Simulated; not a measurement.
Theory: DFT PBE, scalar-relativistic, plane waves, PAW. All cells share a 420 eV cutoff and Γ-centred k meshes spaced at most about 0.3 Å⁻¹ (2π included). No spin polarisation.

All energies are static (0 K, no zero-point motion).

Compare these two cells of Be2ZnO3, each relaxed at this level.

A.

```
Be Zn O
1.0
     2.49219   -4.36623    0.00000
     2.49219    4.36623    0.00000
    -1.51307    0.00000    4.68159
Be Zn O
4 2 6
Direct
  0.57859 0.41102 0.99953
  0.26189 0.74593 0.00066
  0.41102 0.57859 0.49953
  0.74593 0.26189 0.50066
  0.90905 0.08304 0.99071
  0.08304 0.90905 0.49071
  0.50218 0.66135 0.86128
  0.26237 0.04442 0.90626
  0.87126 0.41890 0.86657
  0.66135 0.50218 0.36128
  0.04442 0.26237 0.40626
  0.41890 0.87126 0.36656
```

B.

```
Be Zn O
1.0
     4.36012   -2.50590    0.00000
     4.36012    2.50590    0.00000
     0.00000    0.00000    4.63356
Be Zn O
4 2 6
Direct
  0.51373 0.83389 0.00494
  0.83389 0.51373 0.50494
  0.16611 0.48627 0.00494
  0.48627 0.16611 0.50494
  0.18000 0.82000 0.49559
  0.82000 0.18000 0.99559
  0.54856 0.83575 0.36468
  0.16425 0.45144 0.36468
  0.78386 0.21614 0.42947
  0.83575 0.54856 0.86468
  0.45144 0.16425 0.86468
  0.21614 0.78386 0.92947
```

Question: Which would you expect to be lower, and how large is the difference?

Answer: B is lower, by 43 meV/atom. A has Be and Zn ordered on zinc blende sites, space group Cc (No. 9), 8.5 Å³/atom and a gap of 3.55 eV on its mesh; B has Be and Zn ordered on wurtzite sites, space group Cmc2_1 (No. 36), 8.4 Å³/atom and a gap of 3.75 eV. Counting O atoms around Be and Zn (those within 1.25 times the shortest such distance or 1.15 times the sum of covalent radii, 1.27 where that leaves under three), A and B both have Be 4, Zn 4. Both come from invented guesses.

Kohn–Sham gaps at this level usually fall short of measured ones. Cells relaxed within their symmetry can be saddle points.
